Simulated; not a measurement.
## LuN (rocksalt): gap against strain (uniaxial along z, other directions held)

LuN in the rocksalt structure, relaxed with r2SCAN in a PAW code, then strained (uniaxial along z, other directions held; changes of length per length, axes as in the cell below) with the atoms relaxed again within the symmetry that is left. It is cubic, Fm-3m (No. 225); conventional cell a = 4.738 Å, 13.29 Å³ an atom. Around Lu lie 6 N at 2.37 Å; around N lie 6 Lu at 2.37 Å. Calculated for a static, non-magnetic cell.

```
CELL_PARAMETERS angstrom
0.00000 2.36891 2.36891
2.36891 0.00000 2.36891
2.36891 2.36891 0.00000
ATOMIC_POSITIONS crystal
Lu 0.00000 0.00000 0.00000
N 0.50000 0.50000 0.50000
```

Gaps are the least over each mesh (HSE06 6×6×6 when unstrained) and the special points, which keep their unstrained names.

| strain (%) | gap, HSE06 (eV) | edges, HSE06 |
| --- | --- | --- |
| -0.85 | 0.775 | Γ → X |
| 0.0 | 0.847 | Γ → X |
| +2.06 | 0.874 | Γ → X |
| +2.13 | 0.875 | Γ → X |

Between zero and the nearest strains the slope of the HSE06 gap against strain is +0.085 eV per percent for negative and +0.013 for positive strain.

Spin-orbit coupling is left out.

The meshes of the hybrids are coarse, so their gaps aren't converged to the digits shown.

Time and hardware: 4 timed runs behind this (HSE06 single point; inputs of 2 atoms) needed 15 s to 3.1 min of wall time each, on 2 to 4 threads of Intel Xeon Platinum 8559C (Emerald Rapids) or Intel Xeon at 2.5 GHz (Skylake/Cascade Lake), where recorded. Some hosts were shared with other jobs. The program was a development build.
